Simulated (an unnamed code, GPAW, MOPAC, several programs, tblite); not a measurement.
**What each method gives for SnCl2 (2H monolayer)**

SnCl2 (2H monolayer), relaxed with r2SCAN in the unnamed code, was computed with several methods. In-plane lattice: a = 4.038 Å, b = 4.038 Å, γ = 120.0°; thickness between the outer nuclei 3.40 Å. Around Sn lie 6 Cl at 2.88 Å; around Cl lie 3 Sn at 2.88 Å. Spin-unpolarised throughout. Whether this structure exists isn't addressed.

```yaml
crystal:
  lattice:
    - [4.03797, 0.00000, 0.00000]
    - [-2.01899, 3.49699, 0.00000]
    - [0.00000, 0.00000, 29.90859]
  atoms:
    - { symbol: Sn, position: [0.33333, 0.66667, 0.30092] }
    - { symbol: Cl, position: [0.66667, 0.33333, 0.35768] }
    - { symbol: Cl, position: [0.66667, 0.33333, 0.24415] }
```
The sheet repeats along a and b alone.

Gaps and times are for a single point on this cell. Times are rough, from shared hosts (Arm Neoverse V2), and each method has its own mesh and cell size. PM6 (MOPAC), PM7 (MOPAC), GFN1-xTB (tblite), GFN2-xTB (tblite) treat a cluster of cells at its zone centre, which samples few k points: where these miss a band edge, the gap comes out too large for that reason alone. Gaps from k meshes are read at a limited set of points (mesh, symmetry points, PBE's band edges), so each method's own least gap may be somewhat smaller. xTB and the PM methods were fitted mostly to molecules, and can miss a solid's gap by electronvolts. Minimal bases can be far off for gaps. GLLB-SC's gap includes the derivative discontinuity. d marks a direct gap, i an indirect one (no mark: not told apart).

| method | kind | gap (eV) | atoms computed | processor time |
| --- | --- | --- | --- | --- |
| PM7 (MOPAC) | semi-empirical | 7.28 | 27 | – |
| GFN1-xTB (tblite) | tight binding | 4.56 | 27 | – |
| GFN2-xTB (tblite) | tight binding | 4.34 | 27 | – |
| PM6 (MOPAC) | semi-empirical | 6.70 | 27 | – |
| light PBE (260 eV and a coarse mesh) | light plane-wave | 2.77 i | 3 | 3.5 s |
| PBE/single zeta (GPAW) | small basis | 2.79 i | 3 | – |
| PBE | semilocal | 2.75 i | 3 | 17 s |
| r2SCAN | semilocal | 2.96 i | 3 | 46 s |
| GLLB-SC (GPAW) | model potential | 4.46 | 3 | – |

Against r2SCAN (2.96 eV) and with closed or daggered gaps left aside, the nearest gap at the points sampled is that of PBE/single zeta (GPAW) (-0.17 eV) and the farthest that of PM7 (MOPAC) (+4.32 eV). r2SCAN is only a yardstick of convenience: semilocal gaps usually lie below measured ones, which GLLB-SC and hybrids aim to mend.

No spin-orbit coupling is included; it can move band edges with weight on the heavy atoms by tenths of an eV.
